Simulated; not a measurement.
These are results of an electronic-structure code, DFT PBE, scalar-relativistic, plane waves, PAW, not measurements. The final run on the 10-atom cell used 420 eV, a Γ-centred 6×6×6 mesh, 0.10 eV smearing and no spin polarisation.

Formation energies are uncorrected and count from the elements' standard states at the same level.

Question: Give a relaxed trial structure of a trigonal metal that holds Zr and 2 more elements, with a formation energy near −1.31 eV/atom and about 24 Å³ per atom, in a cell of 10 atoms.

Answer: HfZrSe3, space group R-3 (No. 148). Zr on its first site has 6 Se at 2.72 Å and 6 Hf at 3.74 Å; Zr on its second site has 6 Se at 2.71 Å and 2 Hf at 3.19 Å; Hf is surrounded by 6 Se at 2.72–2.73 Å, 1 Zr at 3.19 Å, 3 Zr at 3.74 Å and 3 Hf at 3.74 Å; Se has 2 Zr at 2.71–2.72 Å and 2 Hf at 2.72–2.73 Å.

```cif
data_structure
_symmetry_space_group_name_H-M 'R-3:H'
_symmetry_Int_Tables_number 148
_cell_length_a 6.4836
_cell_length_b 6.4836
_cell_length_c 19.4364
_cell_angle_alpha 90.000
_cell_angle_beta 90.000
_cell_angle_gamma 120.000
_cell_volume 707.58
loop_
_atom_site_label
_atom_site_type_symbol
_atom_site_symmetry_multiplicity
_atom_site_Wyckoff_symbol
_atom_site_fract_x
_atom_site_fract_y
_atom_site_fract_z
_atom_site_occupancy
Zr1 Zr 3 a 0.00000 0.00000 0.00000 1
Zr2 Zr 3 b 0.33333 0.66667 0.16667 1
Hf1 Hf 6 c 0.33333 0.66667 0.33080 1
Se1 Se 18 f 0.99187 0.32824 0.08515 1
```

- Volume per atom: 23.59 Å³
- Density: 7.13 g/cm³
- Energy over the elements: −1.31 eV/atom
- Gap on the 6×6×6 mesh of the 10-atom cell: 0 eV (a metal)

It was reached by relaxing an invented guess, and it needn't be the stable form of this composition. The answer needn't be unique; the calculation gave this one.

These runs have no spin–orbit coupling, which can matter for Hf. The reference form of Se is held partly by dispersion forces, which this level lacks. A structure relaxed within its symmetry needn't be a true minimum.

Wall times with 10 atoms in the input, where recorded: PBE single point, 54 s; PBE cell relaxation (2 runs), 47 s to 5.1 min each. They ran on one thread of Intel Xeon Platinum 8259CL (Skylake/Cascade Lake). Launch command: `dft run input.yaml --threads 1 --pin off --max-ram 2560MiB --backend cpu --events-out ev --progress --plain --runs-dir out`. Each time covers all that its run computed. The hosts were shared with other jobs. The program was a development build.
